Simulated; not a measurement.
All numbers below come from DFT PBE, scalar-relativistic, plane waves, PAW. All cells share a 420 eV cutoff and Γ-centred k meshes spaced at most about 0.3 Å⁻¹ (about 0.25 or finer for metals, 2π included). No spin polarisation.

Each guess is relaxed in cell and atoms at zero pressure, on a coarse mesh first where it starts far from rest and then on a converged one. The steps can't lower the symmetry of the start, but it can rise. Energies are static (0 K, no zero-point motion).

Two unrelaxed guesses for HfSc2O3:

A.

Space group P6/mmm (No. 191). a = 5.083 Å, b = 5.083 Å, c = 3.820 Å, α = 90.00°, β = 90.00°, γ = 120.00°
```json
{"atom": "Hf", "site": "1a", "symmetry": "6/mmm", "x": "0.0000", "y": "0.0000", "z": "0.0000"}
{"atom": "Sc", "site": "2c", "symmetry": "-6m2", "x": "0.6667", "y": "0.3333", "z": "0.0000"}
{"atom": "O", "site": "3g", "symmetry": "mmm", "x": "0.5000", "y": "0.0000", "z": "0.5000"}
```

B.

Space group P6/mmm (No. 191). a = 4.773 Å, b = 4.773 Å, c = 4.244 Å, α = 90.00°, β = 90.00°, γ = 120.00°
| atom | site | symmetry | x | y | z |
| --- | --- | --- | --- | --- | --- |
| Hf | 1b | 6/mmm | 0.0000 | 0.0000 | 0.5000 |
| Sc | 2c | -6m2 | 0.3333 | 0.6667 | 0.0000 |
| O | 3g | mmm | 0.5000 | 0.0000 | 0.5000 |

Question: Which guess leads to the lower structure, and by how much?

Answer: B ends lower, by 0.56 eV/atom. A: P6/mmm at 14.2 Å³/atom → P6/mmm at 13.3 Å³/atom; B: P6/mmm at 14.0 Å³/atom → P6/mmm at 12.2 Å³/atom. Counting O atoms around Hf and Sc (those within 1.25 times the shortest such distance or 1.15 times the sum of covalent radii, 1.27 where that leaves under three; the shortest distance is added where it exceeds 1.18 times the sum of covalent radii), the end of A has Hf 12 from 3.2 Å, Sc 6 and the end of B has Hf 6, Sc 6. End of A. Conventional cell: a = 5.641 Å, c = 2.893 Å. Hf is surrounded by 2 Hf at 2.89 Å, 12 O at 3.17 Å and 6 Sc at 3.26 Å; Sc has 6 O at 2.18 Å, 2 Sc at 2.89 Å, 3 Sc at 3.26 Å and 3 Hf at 3.26 Å; around O lie 4 Sc at 2.18 Å, 6 O at 2.82–2.89 Å and 4 Hf at 3.17 Å. End of B. Conventional cell: a = 5.230 Å, c = 3.085 Å. Hf is surrounded by 6 O at 2.61 Å, 2 Hf at 3.08 Å and 12 Sc at 3.39 Å; Sc is surrounded by 6 O at 2.16 Å, 5 Sc at 3.02–3.08 Å and 6 Hf at 3.39 Å; O has 4 Sc at 2.16 Å, 4 O at 2.61 Å and 2 Hf at 2.61 Å.

Ends held by symmetry can be saddle points. Spin–orbit coupling, which can matter for Hf, is left out.
